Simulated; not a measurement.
The calculation used an electronic-structure code, DFT PBE, scalar-relativistic, plane waves, PAW. All cells share a 420 eV cutoff and Γ-centred k meshes spaced at most about 0.3 Å⁻¹ (about 0.25 or finer for metals, 2π included). No spin polarisation.

Each guess is relaxed in cell and atoms at zero pressure, on a coarse mesh first where it starts far from rest and then on a converged one. The steps can't lower the symmetry of the start, but it can rise. Energies are static (0 K, no zero-point motion).

Two unrelaxed guesses for Zr3SiO:

A.

```cif
data_structure
_symmetry_space_group_name_H-M 'P4mm'
_symmetry_Int_Tables_number 99
_cell_length_a 3.9303
_cell_length_b 3.9303
_cell_length_c 4.0409
_cell_angle_alpha 90.000
_cell_angle_beta 90.000
_cell_angle_gamma 90.000
_cell_volume 62.42
loop_
_atom_site_label
_atom_site_type_symbol
_atom_site_symmetry_multiplicity
_atom_site_Wyckoff_symbol
_atom_site_fract_x
_atom_site_fract_y
_atom_site_fract_z
_atom_site_occupancy
Zr1 Zr 2 c 0.00000 0.50000 0.06422 1
Zr2 Zr 1 a 0.00000 0.00000 0.54897 1
Si1 Si 1 a 0.00000 0.00000 0.10004 1
O1 O 1 b 0.50000 0.50000 0.58254 1
```

B.

```cif
data_structure
_symmetry_space_group_name_H-M 'Pm-3m'
_symmetry_Int_Tables_number 221
_cell_length_a 4.1371
_cell_length_b 4.1371
_cell_length_c 4.1371
_cell_angle_alpha 90.000
_cell_angle_beta 90.000
_cell_angle_gamma 90.000
_cell_volume 70.81
loop_
_atom_site_label
_atom_site_type_symbol
_atom_site_symmetry_multiplicity
_atom_site_Wyckoff_symbol
_atom_site_fract_x
_atom_site_fract_y
_atom_site_fract_z
_atom_site_occupancy
Zr1 Zr 3 d 0.00000 0.50000 0.00000 1
Si1 Si 1 b 0.50000 0.50000 0.50000 1
O1 O 1 a 0.00000 0.00000 0.00000 1
```

Question: Where do they end, and which end is lower?

Answer: B ends lower, by 0.65 eV/atom. A: P4mm at 12.5 Å³/atom → P4mm at 25.4 Å³/atom; B: Pm-3m at 14.2 Å³/atom → Pm-3m (antiperovskite type) at 17.0 Å³/atom. Counting Si or Zr atoms around O (for each partner element, those within 1.25 times its shortest distance or 1.15 times the sum of covalent radii, where it is the nearest in units of that sum or under 1.3), the end of A has O 4 and the end of B has O 6. End of A. Conventional cell: a = 4.361 Å, c = 6.675 Å. Around Zr on a site of symmetry 2mm lie 2 O at 2.18 Å, 2 Si at 2.73 Å and 6 Zr at 3.08–3.23 Å; around Si lie 5 Zr at 2.65–2.73 Å; around O lie 4 Zr at 2.18 Å; 1 more site not described. End of B. Conventional cell: a = 4.395 Å. Zr has 2 O at 2.20 Å, 4 Si at 3.11 Å and 8 Zr at 3.11 Å; Si has 12 Zr at 3.11 Å; O has 6 Zr at 2.20 Å.

Ends held by symmetry can be saddle points.
